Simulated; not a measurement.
## MoGe₂N₄ (MoSi2N4-type monolayer) under strain

A free-standing MoSi2N4-type monolayer of MoGe₂N₄, relaxed with r2SCAN. In-plane lattice: a = 2.999 Å, b = 2.999 Å, γ = 120.0°; thickness between the outer nuclei 7.32 Å. Mo is surrounded by 6 N at 2.11 Å; N is surrounded by 1 Ge at 1.85 Å and 3 Mo at 2.11 Å; Ge is surrounded by 4 N at 1.83–1.85 Å; N is surrounded by 3 Ge at 1.83 Å.

The axes x, y and z are those of this cell:
```
CELL_PARAMETERS angstrom
2.99877 0.00000 0.00000
-1.49939 2.59702 0.00000
0.00000 0.00000 38.90928
ATOMIC_POSITIONS crystal
Mo 0.00000 0.00000 0.33411
N 0.33333 0.66667 0.36526
N 0.33333 0.66667 0.30296
Ge 0.33333 0.66667 0.41292
Ge 0.33333 0.66667 0.25530
N 0.66667 0.33333 0.42819
N 0.66667 0.33333 0.24003
```
Periodic in the plane only; c spans the vacuum.

Unstrained: The PBE gap is indirect, 1.057 eV (k = (-0.062, 0.016, 0) to K), below the direct gap of 1.689 eV at K. The r2SCAN gap is indirect, 1.099 eV (k = (-0.062, 0.016, 0) to K), below the direct gap of 1.781 eV at K. With HSE06 the valence top lies at Γ and the conduction bottom at K, 1.441 eV higher; the smallest vertical gap, at K, is 2.061 eV. Meshes: PBE 12×12×1, r2SCAN 12×12×1, HSE06 6×6×1. Strains are changes of length per length. After each strain the atoms were relaxed again with r2SCAN in this cell and within any symmetry left, so distortions that break it or need a larger cell weren't tested; points keep the names that they have in the unstrained zone. Note: simulated data, non-magnetic, for a generated structure that need not be the stable one.

Changes of the least gap in eV (an overlap counts as a negative gap):

| strain | area change (%) | space group | PBE | r2SCAN | HSE06 | energy rise, r2SCAN (meV/atom) |
| --- | --- | --- | --- | --- | --- | --- |
| in-plane biaxial -3.0 % | -5.9 | – | +0.583 | +0.605 | +0.673 | 42.0 |
| in-plane biaxial -2.0 % | -4.0 | – | +0.366 | +0.380 | +0.425 | 18.3 |
| in-plane biaxial -1.0 % | -2.0 | – | +0.172 | +0.181 | +0.201 | 4.5 |
| in-plane biaxial +1.0 % | +2.0 | – | -0.153 | -0.158 | -0.177 | 4.3 |
| in-plane biaxial +2.0 % | +4.0 | – | -0.287 | -0.298 | -0.332 | 16.9 |
| in-plane biaxial +3.0 % | +6.1 | – | -0.405 | -0.420 | -0.465 | 37.2 |

In-plane biaxial -3.0 %. HSE06: the gap goes from 1.441 to 2.114 eV (+0.673 eV). Stress change with r2SCAN, compression positive: xx +21.41, yy +21.41 N/m. For HSE06, dE_g/d ln A = -11.0 eV over this step.

In-plane biaxial -2.0 %. HSE06: the gap goes from 1.441 to 1.866 eV (+0.425 eV). Stress change with r2SCAN, compression positive: xx +13.72, yy +13.72 N/m. For HSE06, dE_g/d ln A = -10.5 eV over this step.

In-plane biaxial -1.0 %. HSE06: the gap goes from 1.441 to 1.642 eV (+0.201 eV). Stress change with r2SCAN, compression positive: xx +6.59, yy +6.59 N/m. For HSE06, dE_g/d ln A = -10.0 eV over this step.

In-plane biaxial +1.0 %. HSE06: the gap goes from 1.441 to 1.264 eV (-0.177 eV). Stress change with r2SCAN, compression positive: xx -6.08, yy -6.08 N/m. For HSE06, dE_g/d ln A = -8.9 eV over this step.

In-plane biaxial +2.0 %. HSE06: the gap goes from 1.441 to 1.109 eV (-0.332 eV). Stress change with r2SCAN, compression positive: xx -11.65, yy -11.65 N/m. For HSE06, dE_g/d ln A = -8.4 eV over this step.

In-plane biaxial +3.0 %. HSE06: the gap goes from 1.441 to 0.976 eV (-0.465 eV). Stress change with r2SCAN, compression positive: xx -16.73, yy -16.73 N/m. For HSE06, dE_g/d ln A = -7.9 eV over this step.

The runs are scalar-relativistic, without spin-orbit coupling.

Where an edge lies off the special points, it is a point of the mesh or the k point where a search put PBE's edge or least direct gap, reused for the other functionals, whose own edges may lie a little apart.

Coordinates of k points refer to the reciprocal vectors of the primitive cell of the runs.

The meshes of the hybrids are coarse, so their gaps aren't converged to the digits shown.

For some runs the program warns that the potential is rough where the density is thin, which bears on empty states near the vacuum.

Wall-clock times with 7 atoms in the input: PBE single point (7 runs), 9 to 11 s each on 2 threads; r2SCAN single point (7 runs), 19 to 24 s each on 2 threads; HSE06 single point (7 runs), 28 to 58 s each on one NVIDIA H100 GPU, with 2 threads. They ran on 2 threads of AMD EPYC 7R13 (Zen 3), plus one NVIDIA H100 GPU for 7 of the runs. The times give a sense of scale, and aren't a controlled comparison. The hosts were shared, so the times are rough. The program was a development build.
